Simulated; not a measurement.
## Trial structures of ZrIn₂S₂: starts and ends

Computed with an electronic-structure code, DFT PBE, scalar-relativistic, plane waves, PAW. Settings: cutoff 420 eV, Γ-centred meshes spaced at most about 0.3 Å⁻¹, and about 0.25 Å⁻¹ or finer for metals (2π included), Gaussian smearing. Collinear spin in cells that started with moments and kept them past the coarse steps, no spin elsewhere.

Each guess was relaxed in cell and atoms at zero pressure, within the symmetry of its start. All energies are static (0 K, no zero-point motion). Coordination counts S atoms around In and Zr (those within 1.25 times the shortest such distance or 1.15 times the sum of covalent radii, 1.27 where that leaves under three; a plus sign parts nearer from farther groups; the shortest distance is added where it exceeds 1.18 times the sum of covalent radii).

```
guess      made from  start group  V start (Å³/atom)  end group  V end (Å³/atom)  coordination at the end  gap on mesh (eV)  largest moment (μB)  E over the lowest end (meV/atom)
    1  SrCd2Sb2 type        P-3m1               25.7      P-3m1             24.4    Zr 6, In 3 from 3.4 Å                 0                    -                                 0
    2    random cell       P6/mmm               22.1     P6/mmm             33.3    Zr 6, In 6 from 4.1 Å                 0                    -                               720
    3  EuAs2Pd2 type         C2/m               20.7       C2/m             25.5  Zr 2+4, In 4 from 3.3 Å                 0                  0.3                               552
    4  EuIn2As2 type     P6_3/mmc               24.4          ?                ?                        ?                 ?                    ?                                 ?
    5    random cell       P4/mmm               26.1     P4/mmm             44.1    Zr 4, In 4 from 3.9 Å                 0                    -                               668
    6  Sm2InNi2 type         Cmmm               24.3       Cmmm             22.3    Zr 8, In 4 from 3.2 Å                 0                    -                               105
```

Guess 4 as it starts:

```
Zr In S
1.0
     4.04743    0.00000    0.00000
    -2.02371    3.50518    0.00000
     0.00000    0.00000   17.21179
Zr In S
2 4 4
Cartesian
  0.0000 0.0000 8.6059
  0.0000 0.0000 0.0000
  0.0000 2.3368 6.7561
  2.0237 1.1684 15.3620
  0.0000 2.3368 1.8498
  2.0237 1.1684 10.4556
  2.0237 1.1684 5.6332
  0.0000 2.3368 14.2391
  2.0237 1.1684 2.9726
  0.0000 2.3368 11.5785
```

Q: Fill in the missing row: what does this guess relax into, and where does it rank?

A: It ends in space group P6_3/mmc (No. 194), with a = 3.631 Å, c = 24.108 Å, 27.5 Å³/atom and no gap, with moments up to 0.0 μB. It lies 0.72 eV/atom over the lowest end, above guess 5 and within the noise of guess 2. Counting S atoms around In and Zr, this end has Zr 6 from 4.4 Å, In 3 and the lowest (guess 1) has Zr 6, In 3 from 3.4 Å.

```
Zr In S
1.0
     3.63121    0.00000    0.00000
    -1.81560    3.14472    0.00000
     0.00000    0.00000   24.10792
Zr In S
2 4 4
Direct
  0.00000 0.00000 0.50000
  0.00000 0.00000 0.00000
  0.33333 0.66667 0.39770
  0.66667 0.33333 0.89770
  0.33333 0.66667 0.10230
  0.66667 0.33333 0.60230
  0.66667 0.33333 0.33988
  0.33333 0.66667 0.83988
  0.66667 0.33333 0.16012
  0.33333 0.66667 0.66012
```

Formation energies are uncorrected and refer to the elements' standard structures at the same level.

Q: Is the lowest end bound against the elements?

A: Yes: its formation energy is −0.87 eV/atom. A negative formation energy is needed for stability but isn't enough: competing phases decide.

The k mesh leaves some 4 meV/atom of noise in the energy of each metallic cell. Weakly bound directions are ill-defined at this level, which has no dispersion term (P6_3/mmc), and this can change margins and order among such cells. The reference form of S is held partly by dispersion forces, which this level lacks. Another magnetic order may lie lower. Cells relaxed within their symmetry can be saddle points. A lower structure may well exist outside this small set. Some types were kept out of the candidates beforehand, so the set may lack a known form.

Time and hardware: 6 of the runs behind this (PBE cell relaxation; inputs of 5 to 10 atoms) took 68 s to 12 min of wall time each (median 2.8 min), on one thread of Arm Neoverse V2. Launch command: `dft run input.yaml --threads 1 --pin off --max-ram 2560MiB --backend cpu --events-out ev --progress --plain --runs-dir out`. The hosts were shared, and the program was a development build.
